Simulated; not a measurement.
Computed with an electronic-structure code, DFT PBE, scalar-relativistic, plane waves, PAW. Settings: cutoff 420 eV, Γ-centred meshes spaced at most about 0.3 Å⁻¹, and about 0.25 Å⁻¹ or finer for metals (2π included), Gaussian smearing. No spin polarisation.

Temperature and zero-point effects are left out.

Two forms of TiMoSe₃ were relaxed alike.

A.

Space group P-1 (No. 2). a = 6.234 Å, b = 6.318 Å, c = 6.750 Å, α = 62.42°, β = 64.55°, γ = 64.43°
```tsv
atom	site	symmetry	x	y	z
Ti	2i	1	0.6995	0.6501	0.9853
Mo	2i	1	0.1350	0.1369	0.4951
Se	2i	1	0.4317	0.7575	0.7291
Se	2i	1	0.0835	0.4170	0.7341
Se	2i	1	0.7251	0.0945	0.7808
```

B.

Space group R-3:H (No. 148). a = 6.303 Å, b = 6.303 Å, c = 17.570 Å, α = 90.00°, β = 90.00°, γ = 120.00°
```tsv
atom	site	symmetry	x	y	z
Ti	6c	3.	0.6667	0.3333	0.0051
Mo	6c	3.	0.0000	0.0000	0.1701
Se	18f	1	0.6615	0.9865	0.0839
```

Question: Which is lower in energy, and by how much?

Answer: A is lower, by 23 meV/atom. The two are nearly one structure: a small distortion parts them. A has space group P-1 (No. 2), 20.4 Å³/atom and no gap on its mesh; B has Ti and Mo ordered on corundum sites, space group R-3 (No. 148), 20.1 Å³/atom and no gap. Counting Se atoms around Mo and Ti (those within 1.25 times the shortest such distance or 1.15 times the sum of covalent radii), A and B both have Ti 6, Mo 6. Origin: A, invented, then shaken at random and relaxed again; B, invented.

The k mesh leaves some 4 meV/atom of noise in the energy of each metallic cell. Cells relaxed within their symmetry can be saddle points.
